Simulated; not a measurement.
Level of theory: DFT PBE, scalar-relativistic, plane waves, PAW. Cutoff 420 eV, Γ-centred meshes of about 0.25 Å⁻¹ or finer for metals and 0.3 Å⁻¹ for insulators (2π included), Gaussian smearing. Collinear spin where magnetic atoms keep a moment.

Temperature and zero-point effects are left out.

Two relaxed structures of Co₂Si:

A. (no moments)

```xyz
6
Lattice="3.8882 0.0000 0.0000 -1.9441 3.3673 0.0000 0.0000 0.0000 4.8936" Properties=species:S:1:pos:R:3 pbc="T T T"
Co    0.0000    0.0000    2.4468
Co    0.0000    0.0000    0.0000
Co    0.0000    2.2449    3.6702
Co    1.9441    1.1224    1.2234
Si    1.9441    1.1224    3.6702
Si    0.0000    2.2449    1.2234
```

B. (ferromagnetic moments up to 0.9 μB)

```xyz
6
Lattice="3.4548 0.0000 0.0000 0.0000 3.4548 0.0000 0.0000 0.0000 5.7492" Properties=species:S:1:pos:R:3 pbc="T T T"
Co    0.0000    1.7274    1.9767
Co    1.7274    0.0000    3.7725
Co    1.7274    1.7274    0.0000
Co    0.0000    0.0000    0.0000
Si    0.0000    1.7274    4.2267
Si    1.7274    0.0000    1.5226
```

Question: Which form is favoured at zero pressure, and by what margin per atom?

Answer: A is lower, by 70 meV/atom. A has the Ni2In type, space group P6_3/mmc (No. 194), 10.7 Å³/atom and no gap on its mesh; B has the Cu2Sb type, space group P4/nmm (No. 129), 11.4 Å³/atom and no gap. Counting Si atoms around Co (those within 1.25 times the shortest such distance or 1.15 times the sum of covalent radii; a plus sign parts nearer from farther groups; a slash parts the counts of unlike sites), A has Co 5/6 and B has Co 4/1+4. Their magnetic states differ too. The denser one is the lower, and pressure would at first widen the difference. Both come from trial cells of a structure search, whose lowest cell (Pnma, 10.6 Å³/atom) lies 77 meV/atom below the lower of the two. The part of the Crystallography Open Database at hand lists Co2Si in space group No. 62, which no cell shown has.

Another magnetic order may lie lower. Trial moments fell under 0.15 μB along the way in P6_3/mmc; another start might hold them. Cells relaxed within their symmetry can be saddle points. Some candidate types were left out of the draw beforehand, so a known form may be missing.

The preference for A fits its fuller Co–Si coordination: five or six silicon neighbours per cobalt, against four or five in B. More contacts probably strengthen the Co 3d–Si 3p hybridisation and broaden the d bands, which would also weaken the Stoner tendency towards a moment. In B, narrower d states may sustain the ferromagnetism, but the exchange energy gained does not make up for the poorer bonding. Packing and magnetism change together here, so their shares of the 70 meV/atom cannot be separated.

Neither structure is the ground state. The Pnma cell lies a further 77 meV/atom below A, in keeping with the orthorhombic structure known for Co₂Si. That structure can be seen as a distorted relative of the Ni2In type, and the gain suggests that cobalt and silicon bond better once freed from the hexagonal positions. Density alone cannot explain it, since the volume barely changes between A and Pnma, whereas the step from B to A brings a similar gain with a much larger contraction.

Cost: 4 of the runs behind this (PBE cell relaxation; inputs of 6 to 12 atoms) took 43 s to 3.9 min of wall time each, on 1 to 4 threads of Arm Neoverse V2. Launch command of the longest: `dft run input.yaml --threads 4 --pin off --max-ram 10240MiB --backend cpu --events-out ev --progress --plain --runs-dir out`. The hosts were shared with other jobs. The program was a development build.
